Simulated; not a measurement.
Level of theory: DFT PBE, scalar-relativistic, plane waves, PAW. All cells share a 420 eV cutoff and Γ-centred k meshes spaced at most about 0.3 Å⁻¹ (about 0.25 or finer for metals, 2π included). No spin polarisation.

The zero of energy is the elements' standard structures at the same level (N₂ as a molecule); no fitted shifts are applied.

All energies are static (0 K, no zero-point motion). Larger cells and other orderings weren't all tried, so the list isn't exhaustive. These runs have no spin–orbit coupling, which can matter for Hf. The cell is a metal run without spin; a magnetic state may lie lower.

A search for Hf₄N gave 5 distinct relaxed structures. Coordination counts Hf atoms around N (those within 1.25 times the shortest such distance or 1.15 times the sum of covalent radii; a plus sign parts nearer from farther groups; the shortest distance is added where it is long for a bond). Cells relaxed within their symmetry can be saddle points.

Task: Which structure of Hf₄N came out lowest?

Result: The one with space group I4/mmm (No. 139), reached from: random cell. It has a = 4.493 Å, c = 9.199 Å, 18.6 Å³/atom, no gap on the mesh. Hf on a site of symmetry mmm has 2 N at 2.25 Å and 12 Hf at 3.16–3.27 Å; Hf on a site of symmetry 4mm has 1 N at 2.22 Å and 12 Hf at 3.16–3.27 Å; N is surrounded by 6 Hf at 2.22–2.25 Å. Its energy over the elements is −0.70 eV/atom. Whether it is stable depends on the other phases of the system, which aren't compared here. An observed structure of this formula, if there is one, may be missing.

```xyz
5
Lattice="-2.2467 2.2467 4.5996 2.2467 -2.2467 4.5996 2.2467 2.2467 -4.5996" Properties=species:S:1:pos:R:3 pbc="T T T"
Hf    2.2467    0.0000    0.0000
Hf    0.0000    2.2467    0.0000
Hf    0.0000    0.0000    2.2199
Hf    0.0000    0.0000    6.9793
N     0.0000    0.0000    0.0000
```

Task: How much higher is the F-43m structure with 37.9 Å³/atom and coordination N 4 (reached from: random cell)?

Result: 2.02 eV/atom. It has no gap on its mesh.

Task: How much higher is the Pm-3m structure with 26.5 Å³/atom and coordination N 12+8 from 3.6 Å (reached from: Mn4N type (Pm-3m))?

Result: 3.04 eV/atom. It has no gap on its mesh.

Some candidate types were left out of the draw beforehand, so a known form may be missing.
